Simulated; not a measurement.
## GdSe in the NiAs-type structure

Level of theory: DFT, PBE, scalar-relativistic, collinear spin; plane waves to 420 eV with PAW datasets, 10×10×6 k-mesh, Gaussian smearing of 0.05 eV; PAW files: the program's generated set soft_2.

```
CELL_PARAMETERS angstrom
4.05196 0.00000 0.00000
-2.02598 3.50910 0.00000
0.00000 0.00000 7.24745
ATOMIC_POSITIONS crystal
Gd 0.00000 0.00000 0.00000
Gd 0.00000 0.00000 0.50000
Se 0.33333 0.66667 0.25000
Se 0.66667 0.33333 0.75000
```

This is a trial structure; measured cells of the compound in the Crystallography Open Database are in space group Fm-3m (rock salt).

Magnetic state: antiferromagnetic, site spin moments Gd 6.92, -6.92 μB.

The cell above was scaled in volume, and shape and atoms were relaxed at each volume within its symmetry. Energies are counted from the cell above.

| V (Å³/atom) | ΔE (meV/atom) | P from the stress (GPa) |
| --- | --- | --- |
| 24.732 | 8.68 | 2.82 |
| 25.247 | 2.08 | 1.35 |
| 25.762 | 0.00 | 0.00 |
| 26.278 | 1.95 | -1.18 |
| 26.793 | 7.56 | -2.26 |
| 27.566 | 22.00 | -3.67 |
| 28.339 | 42.67 | -4.86 |

Question: Do the energies and the pressures agree? Compare −ΔE/ΔV between neighbouring points (1 meV/Å³ = 0.1602 GPa) with the mean of their pressures.

Answer: 
```json
{"interval (Å³/atom)": "24.73 to 25.25", "−ΔE/ΔV (GPa)": "2.1", "mean P (GPa)": "2.1"}
{"interval (Å³/atom)": "25.25 to 25.76", "−ΔE/ΔV (GPa)": "0.6", "mean P (GPa)": "0.7"}
{"interval (Å³/atom)": "25.76 to 26.28", "−ΔE/ΔV (GPa)": "-0.6", "mean P (GPa)": "-0.6"}
{"interval (Å³/atom)": "26.28 to 26.79", "−ΔE/ΔV (GPa)": "-1.7", "mean P (GPa)": "-1.7"}
{"interval (Å³/atom)": "26.79 to 27.57", "−ΔE/ΔV (GPa)": "-3.0", "mean P (GPa)": "-3.0"}
{"interval (Å³/atom)": "27.57 to 28.34", "−ΔE/ΔV (GPa)": "-4.3", "mean P (GPa)": "-4.3"}
```
They differ by 0.03 GPa at most.

Question: What do the two routes give for V0, B0 and B0′?

Answer: A third-order Birch–Murnaghan fit of the energies: V0 = 25.76 Å³/atom, B0 = 63 GPa, B0′ = 4.4. A polynomial of P in ln V, with B = −dP/d ln V at P = 0: V0 = 25.77 Å³/atom, B0 = 63 GPa, B0′ = 4.4.

B0·V0 = 63.0 GPa × 25.76 Å³ = 10.13 eV/atom sets the scale: near the minimum ΔE ≈ ½ B0 V0 x², with x = V/V0 − 1, and a pressure of 0.6 GPa squeezes the volume by about 1 %. At the ends of the curve: x = −4.0 % predicts 8.1 meV/atom and the run gives 8.7; x = +10.0 % predicts 50.7 meV/atom and the run gives 42.7. The lopsidedness is anharmonic: atoms resist being pushed together more than being pulled apart.

Without a U the 4f levels of Gd lie too near the Fermi level, so their share of the states there, and what hangs on it, is overstated. Spin–orbit coupling, which matters for such heavy elements, is left out. The run wasn't fully tested for a lower electronic state. Site moments are of spin, integrated over atomic spheres. The run is a metal.

Run times: 7 of the runs behind this (inputs of 4 atoms) took 83 s to 2 min of wall time each (median 98 s), on 2 threads of Arm Neoverse V2. Launch command: `dft run input.yaml --threads 2 --pin off --max-ram 2662MiB --backend cpu --events-out ev --progress --plain --runs-dir out`. The hosts were shared, and the program was a development build.
